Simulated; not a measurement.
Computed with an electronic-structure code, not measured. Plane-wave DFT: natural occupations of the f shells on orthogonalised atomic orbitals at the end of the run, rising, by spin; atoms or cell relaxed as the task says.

```
cell
1.0
     8.3852    0.0000    0.0000
     0.0000    8.3852    0.0000
     0.0000    0.0000    8.3852
Gd Rb Se
4 4 8
Direct
  0.4460 0.9775 0.8493
  0.6038 0.7779 0.5061
  0.0256 0.0673 0.7006
  0.6147 0.3261 0.6376
  0.0347 0.5286 0.7732
  0.1098 0.6433 0.2699
  0.7287 0.4886 0.1068
  0.2333 0.2603 0.2291
  0.3252 0.2716 0.8635
  0.4307 0.0597 0.5285
  0.8861 0.2698 0.4397
  0.1331 0.8529 0.9321
  0.4891 0.4934 0.3812
  0.9169 0.7721 0.5481
  0.7834 0.1818 0.8824
  0.6050 0.6898 0.8066
```

Starting moments (μB): Gd number 1 7.6, Gd number 2 7.6, Gd number 3 7.6, Gd number 4 7.6; others 0.

| quantity | value |
| --- | --- |
| cell charge | 0 e |
| spin | collinear |
| scf start | atoms |
| lower state search | off |
| functional | PBEsol |
| wave cutoff | 420 eV |
| k mesh | 1, 1, 1 |
| k shift | 0, 0, 0 mesh steps |
| gaussian smearing | 0.05 eV |
| task | relax cell and atoms |

Question: How are the f shells occupied at the end?

Answer: 

```
shell atom  shell element  shell spin  shell occupation 1 (e)  shell occupation 2 (e)  shell occupation 3 (e)  shell occupation 4 (e)  shell occupation 5 (e)  shell occupation 6 (e)  shell occupation 7 (e)
         1             Gd          up                       1                       1                       1                       1                       1                       1                       1
         1             Gd        down                       0                    0.01                    0.01                    0.02                    0.02                    0.05                    0.05
         2             Gd          up                       1                       1                       1                       1                       1                       1                       1
         2             Gd        down                       0                    0.01                    0.01                    0.02                    0.02                    0.03                    0.04
         3             Gd          up                       1                       1                       1                       1                       1                       1                       1
         3             Gd        down                       0                    0.01                    0.01                    0.02                    0.03                    0.03                    0.06
         4             Gd          up                       1                       1                       1                       1                       1                       1                       1
         4             Gd        down                       0                    0.01                    0.01                    0.02                    0.03                    0.04                    0.04
```

Caveats: Gd without a U keeps its half-filled shell, but its 4f levels lie too near the Fermi level; coarse k mesh; occupations loosely converged; open f or d shells may hold a state above the lowest.

Cost: of two timed runs behind this (PBEsol cell relaxation; inputs of 4 to 16 atoms), the shorter needed 29 s of wall time and the longer 36 s, on 8 threads of Intel Xeon Platinum 8581C (Emerald Rapids). Launch command: `dft run input.yaml --threads 8 --pin off --max-ram 14336MiB --backend cpu --events-out ev --progress --plain --runs-dir out`. The hosts were shared, so the times are rough. The program was a development build.
